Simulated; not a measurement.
# ZrBrCl (R3m)

Level of theory: DFT PBE+D3(BJ), scalar-relativistic, plane waves, PAW.

Plane waves to 420 eV, a k mesh through Γ of 18×18×18 on the computed 3-atom cell and Gaussian smearing (0.10 eV); no spin polarisation.

The structure is relaxed at this level of theory with its symmetry kept, and needn't be the ground state of this composition.

```cif
data_structure
_symmetry_space_group_name_H-M 'R3m:H'
_symmetry_Int_Tables_number 160
_cell_length_a 3.3776
_cell_length_b 3.3776
_cell_length_c 20.4850
_cell_angle_alpha 90.000
_cell_angle_beta 90.000
_cell_angle_gamma 120.000
_cell_volume 202.39
loop_
_atom_site_label
_atom_site_type_symbol
_atom_site_symmetry_multiplicity
_atom_site_Wyckoff_symbol
_atom_site_fract_x
_atom_site_fract_y
_atom_site_fract_z
_atom_site_occupancy
Zr1 Zr 3 a 0.00000 0.00000 0.23843 1
Br1 Br 3 a 0.66667 0.33333 0.33257 1
Cl1 Cl 3 a 0.33333 0.66667 0.15205 1
```

* Space group: R3m (No. 160)
* Volume per atom: 151.8 bohr³
* Kohn–Sham band gap: none (metal)
* Density of states at the Fermi level: 1.1 states/eV per cell
* Orbital (Löwdin) character within 0.5 eV of the Fermi level: Zr 4d 80 %, Br 4p 8 %
* Bader charge by site (e): Zr (1 in the cell) 1.40, Br (1 in the cell) -0.66, Cl (1 in the cell) -0.74

The cell was found from a structure generator's guess, not taken from experiment. Löwdin shares on free-atom orbitals overweight diffuse shells.

Wall-clock times with 3 atoms in the input, where recorded: PBE+D3(BJ) single point, 7.4 min; PBE+D3(BJ) cell relaxation, 9.2 min. They ran on one thread of Intel Xeon at 2.5 GHz (Skylake/Cascade Lake). Launch command: `dft run input.yaml --threads 1 --pin off --max-ram 2560MiB --backend cpu --events-out ev --progress --plain --runs-dir out`. This isn't a like-for-like benchmark. The hosts were shared with other jobs. The program was a development build.
